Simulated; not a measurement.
## LaF3

Computed with an electronic-structure code (plane waves, PAW, 500 eV cutoff): r²SCAN, scalar-relativistic, no spin polarisation, 6×6×4 k-mesh, Gaussian smearing of 0.05 eV. The datasets are the program's generated set soft_2.

```
La F
1.0
     4.15906    0.00000    0.00000
    -2.07953    3.60185    0.00000
     0.00000    0.00000    7.34099
La F
2 6
Direct
  0.33333 0.66667 0.25000
  0.66667 0.33333 0.75000
  0.00000 0.00000 0.25000
  0.00000 0.00000 0.75000
  0.33333 0.66667 0.58002
  0.66667 0.33333 0.08002
  0.66667 0.33333 0.41998
  0.33333 0.66667 0.91998
```

The start was a prototype's sites filled with these elements; the Crystallography Open Database holds the compound in this structure.

The run above is the reference. The same cell was run again with other input settings; several of them aren't fit for production, so the rows show the settings' effect and aren't properties of the material.

| keys changed | outcome | ΔE (meV/atom) | P (GPa) | gap on the mesh (eV) | cell moment (μB) | largest force component (eV/Å) | SCF iterations | rough core-seconds | new warnings |
| --- | --- | --- | --- | --- | --- | --- | --- | --- | --- |
| none (reference) | converged | 0.0 | 0.0 | 6.76 | – | 0.001 | – | – | – |
| basis.ecutwfc: 500 → "200 eV"; scf.initial_density.chi_scale: 0.1 | converged | 8241.7 | 3.0 | 7.39 | – | 0.702 | 9 | 4 | cutoff below recommended |
| basis.xc_grid: 2; hamiltonian.hubbard: {"sites": [{"species": "La", "l": "f", "u_eff": 2.0}], "double_counting": "fll"} | converged | – | 0.7 | 7.55 | – | 0.034 | 9 | 17 | – |
| scf.mixing.algorithm: "anderson"; scf.mixing.beta: 0.7 | converged | 0.0 | 0.0 | 6.76 | – | 0.001 | 8 | 13 | – |
| scf.eigensolver.kind: "davidson"; basis.precision: "f64"; basis.ecutrho_ratio: 4 → 6 | converged | 0.0 | 0.0 | 6.76 | – | 0.001 | 8 | 23 | – |

These changes also left energy (to 0.1 meV/atom), pressure, gap, moment and forces as in the reference: crystal.symmetry: {"detect": false} | accuracy: "high" | scf.algorithm: "density_mixing"; scf.mixing.preconditioner: "none"; scf.initial_density.chi_scale: 0.0 | scf.initial_density.chi_scale: 0.0.

ΔE is the energy with the smearing extrapolated to zero. It is left out where the change alters the Hamiltonian or the spin treatment. The varied runs start from atomic densities (corrected by the program's trained start where that serves), with the default search for lower states unless a row changes it.

Problem. What happens with these changes: hamiltonian.xc: "r2scan" → "rpbe"?

Solution. outcome converged, P (GPa) 7.0, gap on the mesh (eV) 5.88, largest force component (eV/Å) 0.095, SCF iterations 7, rough core-seconds 8.

Changing scf.initial_density.chi_scale only steers the path to self-consistency, so the energy stays within 0.5 meV/atom.

Of the reference: Kohn–Sham gaps of semilocal functionals lie under measured ones, often by a third or more. No spin–orbit coupling, a notable omission for heavy elements.

Hardware used for the timed runs behind this: 4 threads of Intel Xeon Platinum 8375C (Ice Lake). The hosts were shared with other jobs. The program was a development build.
